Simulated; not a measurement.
# MgTe2 (Cmmm): a series of runs

The runs below take MgTe2 through single point, with PBE.

All numbers are computed with an electronic-structure code; they aren't measurements. Logs are shortened: lines on timing, memory, paths and dates and some standing lists are left out, and cuts for length are marked.

### Step 1. The cell of the first run

Symmetry: Cmmm, No. 65, orthorhombic system. Conventional cell: a = 6.496 Å, b = 6.761 Å, c = 4.173 Å, α = 90.00°, β = 90.00°, γ = 90.00°. Mg (site symmetry mmm) has 8 Te at 3.14 Å as nearest neighbours. Te (site symmetry 2/m) is surrounded by 4 Mg at 3.14 Å and 4 Te at 3.25 to 3.38 Å.

The cell was built by a generator and needn't be a form met in nature.

### Step 2. Single point, PBE (strained by -4 %)

File input.yaml:

```yaml
crystal:
  lattice:
    - [4.68694, -0.0937388, 0.0]
    - [-0.0937388, 4.68694, 0.0]
    - [0.0, 0.0, 4.17283]
  atoms:
    - { symbol: Mg, position: [0.5, 0.5, 0.5] }
    - { symbol: Te, position: [0.0, 0.5, 0.0] }
    - { symbol: Te, position: [0.5, 0.0, 0.0] }
hamiltonian:
  xc: pbe
  pseudopotentials: { kind: paw }
kpoints:
  mp_grid: { grid: [6, 6, 7] }
scf:
  occupations: { method: fermi_dirac, width: 0.05 }
output:
  forces: true
  stress: true
  eigenvalues: true
```

Potentials or basis: built-in PAW.

Started as:

```bash
> dft run input.yaml --threads 2 --pin off --max-ram 5632MiB --backend cpu --events-out ev --progress --plain --runs-dir out
```

What it wrote:

```text
Warning: RAYON_NUM_THREADS=2 ignored (pool sized by the plan → 2); use --threads N
Engine: dft, aarch64-unknown-linux-gnu
Pseudopotentials: kind: paw
Pseudopotential: Mg, paw, valence charge 10, recommended cutoff 420 eV (normal), Mg.paw
Pseudopotential: Te, paw, valence charge 16, recommended cutoff 420 eV (normal), Te.paw
Functional definition: PBE
  parameter kappa = 0.804
  parameter beta = 0.06672455060314922
  exchange = pbe_x(kappa = kappa, mu = beta*pi^2/3)
  correlation = pbe_c(beta = beta)
Crystal: 3 atoms, lattice volume = 91.630 Å³
Basis set: ecut = 420 eV, 1773 PW (Γ), exchange–correlation on 64×64×60 points (8 copies of the dense FFT grid, shifted against one another)
Bands: 26, of which v1, the nominal top of the filled ones, is band 21 counted from 1 (20 counted from 0)
Symmetry: 8 space group operations
Space group: Cmmm (ITA 65), of the structure as read, at distance tolerance 4.5e-5 Å
k-points: 52 of 252
Non-local potential: Mg, projectors of the file, l = 0: 3, l = 1: 2, l = 2: 1
Non-local potential: Te, projectors of the file, l = 0: 2, l = 1: 2, l = 2: 2, l = 3: 2
PAW form: soft (Blöchl's): semilocal exchange-correlation on the pseudo side does not see the compensation charge
PAW one-centre angular grid: Mg, 110 points (default); XC on 64 Gauss nodes
PAW one-centre angular grid: Te, 590 points (default); XC on 64 Gauss nodes
Initial density: superposition of atomic densities (neutral atoms: chi_scale 0, normalization atom), corrected by the library's trained network
Initial wavefunctions: pseudopotential atomic-orbital guess
Functional: x = pbe(κ = 0.804, μ = 0.2195149727645171), c = pbe(β = 0.06672455060314922)
SCF iter   1: F=—  HF=-15884.529797 eV  |F-HF|=—  |Δ(HF+E_count)|=         —  Δρ=1.09e-3  dr2=1.59e-3  ethr=1.77e-3  ⟨swp⟩=7.1  Hψ=6400  notcnv=0
preconditioner: auto → LDOS  [metal: Δε(μ)=0.017 eV  Ē_g=8.545 eV  σ=0.050 eV  W_gap=0.09  n_scr=22 (ndim 8)  ℏωp=14.5 eV  f_vac=0.060  D(μ)=1.45/eV (n_scr^D=6)  β→1.0]
SCF iter   2: F=—  HF=-15884.528517 eV  |F-HF|=—  |Δ(HF+E_count)|=   1.28e-3  Δρ=5.31e-4  dr2=1.55e-4  ethr=3.79e-6  ⟨swp⟩=3.0  Hψ=3312  notcnv=0  defer=11
SCF iter   3: F=—  HF=-15884.528438 eV  |F-HF|=—  |Δ(HF+E_count)|=   7.92e-5  Δρ=2.08e-4  dr2=3.75e-5  ethr=3.69e-7  ⟨swp⟩=2.0  Hψ=2430  notcnv=0  defer=11
SCF iter   4: F=—  HF=-15884.528374 eV  |F-HF|=—  |Δ(HF+E_count)|=   6.35e-5  Δρ=8.56e-5  dr2=4.68e-6  ethr=8.92e-8  ⟨swp⟩=2.0  Hψ=2214  notcnv=0  defer=11
SCF iter   5: F=—  HF=-15884.528371 eV  |F-HF|=—  |Δ(HF+E_count)|=   3.51e-6  Δρ=2.57e-5  dr2=5.13e-7  ethr=1.11e-8  ⟨swp⟩=2.0  Hψ=2402  notcnv=0  defer=11
SCF iter   6: F=-15884.528370 eV  HF=-15884.528370 eV  |F-HF|=3.50e-8  |Δ(HF+E_count)|=   4.36e-7  Δρ=5.87e-6  dr2=2.06e-8  ethr=2.38e-10  ⟨swp⟩=7.0  Hψ=6499  notcnv=0
SCF 1 converged in 6 iterations: F = -15884.528370 eV  dr2 = 2.06e-8
SCF converged after 6 iterations
Free energy (F): -15884.528370 eV
Harris-Foulkes:  -15884.528370 eV  (|F-HF|=3.50e-8)
Internal energy: -15884.516646 eV  (E = F + TS)
E sigma→0 (E₀):  -15884.522508 eV
Entropy (-TS):   -0.011724 eV (-3.908 meV/atom)
Fermi energy:    8.022553 eV
--- Per-component energies (eV) ---
  E_band       = -895.084962
  E_kinetic    = 436.012897
  E_local      = -4291.834745  (includes V_loc(G=0)·N_el)
  E_nonlocal   = -525.064641
  E_hartree    = 2260.069105
  E_xc         = -277.135717
  E_vxc        = -245.061323  (∫ρ·V_xc dr)
  E_paw        = -9617.568421  (= ΣΔE_a)
  E_vpaw       = -789.262732  (= ΣTr[D̂ρ^β])
  E_aug_tail   = -0.000400  (compensation charges beyond the density's cutoff)
  E_ewald      = -3868.994724
  E_smearing   = -0.011724  (= −TS)
  E_closure    = -0.000000  (closes the sum)
  Σ components = -15884.528370   (vs F -15884.528370, Δ=0.00e0)
--- Forces (eV/Å), atoms counted from 1 ---
  atom   1  Mg    -0.00000000     0.00000000     0.00000000
  atom   2  Te     0.00000000     0.00000000     0.00000000
  atom   3  Te     0.00000000    -0.00000000     0.00000000
  max |Σ_I F_I| component: 2.52e-29 eV/Å
--- Stress (GPa, compression-positive) ---
        0.119305      -0.083668       0.000000
       -0.083668       0.119305       0.000000
        0.000000       0.000000      -0.204441
  P = ⅓ Tr σ = 0.0114 GPa (0.114 kbar)
--- Band table (eV; the first three rows and the last of 52) ---
  k-point 0: bands = ["-69.0158", "-35.7739", "-35.7728", "-35.7639", "-29.1322", "-29.1153", "-29.0933", "-29.0679", "-29.0076", "-28.9946", "-28.9816", "-28.9744", "-28.9598", "-28.9382", "-4.8481", "-1.6461", "3.5574", "3.9993", "5.3807", "7.7896", "8.3470", "8.4721", "9.3200", "9.9206", "13.2654", "14.1810"]
  k-point 1: bands = ["-69.0158", "-35.7739", "-35.7728", "-35.7641", "-29.1321", "-29.1153", "-29.0933", "-29.0679", "-29.0077", "-28.9946", "-28.9817", "-28.9745", "-28.9594", "-28.9378", "-4.7779", "-1.5899", "3.6313", "4.0790", "4.4436", "7.8058", "8.4600", "8.5294", "9.3745", "10.7064", "12.7510", "12.9006"]
  k-point 2: bands = ["-69.0158", "-35.7739", "-35.7728", "-35.7643", "-29.1321", "-29.1152", "-29.0932", "-29.0679", "-29.0079", "-28.9948", "-28.9819", "-28.9747", "-28.9585", "-28.9369", "-4.6079", "-1.4560", "3.1778", "3.8111", "4.2747", "6.8553", "8.6684", "9.1551", "9.5064", "11.2950", "11.4269", "12.5659"]
  k-point 51: bands = ["-69.0158", "-35.7740", "-35.7728", "-35.7645", "-29.1124", "-29.1063", "-29.1010", "-29.0919", "-29.0090", "-28.9943", "-28.9835", "-28.9738", "-28.9452", "-28.9444", "-3.0894", "-2.7188", "2.1449", "3.3560", "4.3347", "4.6126", "6.8163", "10.0778", "10.1896", "10.8064", "16.0109", "16.2284"]
```

Wall time 3.1 s (2 threads of Arm Neoverse V2, shared host); peak memory 0.39 GiB.

What came out:

| Item | Value |
| --- | --- |
| Free energy | -15884.5284 eV |
| Pressure | 0.0 GPa |
| Band gap on the k mesh | none (metal or under the smearing width) |

Levels at points of the mesh, in eV from the Fermi level:
```csv
k point,band 19,band 20,band 21,band 22,band 23,band 24
"(0.00, 0.00, 0.00)",-2.64,-0.23,0.32,0.45,1.30,1.90
"(0.00, -0.50, 0.00)",-2.07,-1.88,-1.51,-1.27,2.02,2.96
"(-0.50, -0.50, 0.00)",-1.24,-0.96,1.70,2.55,3.21,3.38
```

Spin-orbit coupling is left out, which matters for the levels of Te.

### Step 3. Single point, PBE (strained by -2 %)

input.yaml, as its differences from that of step 2:

```diff
@@ -2,4 +2,4 @@
   lattice:
-    - [4.68694, -0.0937388, 0.0]
-    - [-0.0937388, 4.68694, 0.0]
+    - [4.68694, -0.0468694, 0.0]
+    - [-0.0468694, 4.68694, 0.0]
     - [0.0, 0.0, 4.17283]
```

Potentials or basis: built-in PAW.

Started as:

```bash
> dft run input.yaml --threads 2 --pin off --max-ram 5632MiB --backend cpu --events-out ev --progress --plain --runs-dir out
```

What it wrote:

```text
Warning: RAYON_NUM_THREADS=2 ignored (pool sized by the plan → 2); use --threads N
Engine: dft, aarch64-unknown-linux-gnu
Pseudopotentials: kind: paw
Pseudopotential: Mg, paw, valence charge 10, recommended cutoff 420 eV (normal), Mg.paw
Pseudopotential: Te, paw, valence charge 16, recommended cutoff 420 eV (normal), Te.paw
Functional definition: PBE
  parameter kappa = 0.804
  parameter beta = 0.06672455060314922
[... 44 lines left out ...]
  E_smearing   = -0.011173  (= −TS)
  E_closure    = -0.000000  (closes the sum)
  Σ components = -15884.527246   (vs F -15884.527246, Δ=0.00e0)
--- Forces (eV/Å), atoms counted from 1 ---
  atom   1  Mg     0.00000000    -0.00000000    -0.00000000
  atom   2  Te     0.00000000     0.00000000     0.00000000
  atom   3  Te     0.00000000     0.00000000    -0.00000000
  max |Σ_I F_I| component: 8.84e-29 eV/Å
--- Stress (GPa, compression-positive) ---
        0.065042      -0.122037       0.000000
       -0.122037       0.065042       0.000000
        0.000000       0.000000      -0.085572
  P = ⅓ Tr σ = 0.0148 GPa (0.148 kbar)
--- Band table (eV; the first three rows and the last of 52) ---
  k-point 0: bands = ["-69.0125", "-35.7703", "-35.7695", "-35.7610", "-29.1367", "-29.1220", "-29.1005", "-29.0746", "-29.0056", "-28.9949", "-28.9919", "-28.9841", "-28.9647", "-28.9427", "-4.8461", "-1.6582", "3.6629", "3.8835", "5.3819", "7.7905", "8.3398", "8.6697", "9.0934", "9.9156", "13.4103", "13.9975"]
  k-point 1: bands = ["-69.0125", "-35.7703", "-35.7695", "-35.7611", "-29.1367", "-29.1220", "-29.1005", "-29.0746", "-29.0057", "-28.9949", "-28.9919", "-28.9841", "-28.9643", "-28.9423", "-4.7758", "-1.6021", "3.7382", "3.9617", "4.4448", "7.7988", "8.4581", "8.7263", "9.1486", "10.7061", "12.7837", "12.8583"]
  k-point 2: bands = ["-69.0125", "-35.7703", "-35.7695", "-35.7614", "-29.1367", "-29.1219", "-29.1005", "-29.0746", "-29.0058", "-28.9951", "-28.9921", "-28.9843", "-28.9634", "-28.9414", "-4.6057", "-1.4683", "3.1787", "3.9218", "4.1532", "6.8486", "8.8634", "9.1500", "9.2822", "11.3232", "11.3889", "12.5818"]
  k-point 51: bands = ["-69.0125", "-35.7703", "-35.7695", "-35.7616", "-29.1130", "-29.1118", "-29.1093", "-29.1028", "-29.0071", "-28.9941", "-28.9939", "-28.9835", "-28.9496", "-28.9493", "-3.0015", "-2.8164", "2.1451", "3.3537", "4.4019", "4.5407", "6.8148", "10.1424", "10.1853", "10.6999", "16.0719", "16.1850"]
```

Run time: 3.1 s. Hardware: 2 threads of Arm Neoverse V2, shared host; peak memory 0.39 GiB.

Results:

```yaml
Free_energy: -15884.5272 eV
Pressure: 0.0 GPa
Band_gap_on_the_k_mesh: none (metal or under the smearing width)
```

Stress tensor (GPa, compression positive):
```
 0.07 -0.12  0.00
-0.12  0.07  0.00
 0.00  0.00 -0.09
```

Levels at points of the mesh, in eV from the Fermi level:
```csv
k point,band 18,band 19,band 20,band 21,band 22,band 23,band 24,band 25
"(0.00, 0.00, 0.00)",-4.16,-2.66,-0.25,0.30,0.63,1.05,1.87,5.37
"(0.00, -0.50, 0.00)",-2.95,-2.11,-1.91,-1.53,-1.29,2.00,2.95,5.81
"(-0.50, -0.50, 0.00)",-5.10,-1.20,-1.06,1.73,2.44,3.19,3.41,3.51
```

### Step 4. Single point, PBE (strained by -1 %)

input.yaml, as its differences from that of step 3:

```diff
@@ -2,4 +2,4 @@
   lattice:
-    - [4.68694, -0.0468694, 0.0]
-    - [-0.0468694, 4.68694, 0.0]
+    - [4.68694, -0.0234347, 0.0]
+    - [-0.0234347, 4.68694, 0.0]
     - [0.0, 0.0, 4.17283]
```

Started as:

```bash
> dft run input.yaml --threads 2 --pin off --max-ram 5632MiB --backend cpu --events-out ev --progress --plain --runs-dir out
```

Run time: 3.1 s. Hardware: 2 threads of Arm Neoverse V2, shared host; peak memory 0.39 GiB.

Results (log left out):

| Item | Value |
| --- | --- |
| Free energy | -15884.5265 eV |
| Pressure | 0.0 GPa |
| Band gap on the k mesh | none (metal or under the smearing width) |

Stress tensor (GPa, compression positive):
```
 0.05 -0.13  0.00
-0.13  0.05  0.00
 0.00  0.00 -0.03
```

Levels at points of the mesh, in eV from the Fermi level:
| k point | band 19 | band 20 | band 21 | band 22 | band 23 | band 24 |
| --- | --- | --- | --- | --- | --- | --- |
| (0.00, 0.00, 0.00) | -2.66 | -0.26 | 0.29 | 0.72 | 0.94 | 1.87 |
| (0.00, -0.50, 0.00) | -2.12 | -1.92 | -1.53 | -1.29 | 2.00 | 2.94 |
| (-0.50, -0.50, 0.00) | -1.17 | -1.10 | 1.74 | 2.40 | 3.18 | 3.44 |

Spin-orbit coupling is left out, which matters for the levels of Te.

### Step 5. Summary

| cell | gap on the mesh (eV) | pressure (GPa) |
| --- | --- | --- |
| strained by -4 % | none | 0.0 |
| strained by -2 % | none | 0.0 |
| strained by -1 % | none | 0.0 |

Alike in all rows: task single point; level PBE; potentials or basis built-in PAW; no spin polarisation; k mesh 6 × 6 × 7; cutoff (eV) 420; smearing fermi-dirac 0.05 eV.

Total energies depend on the potentials used, so only differences within one code and one set of settings carry meaning.
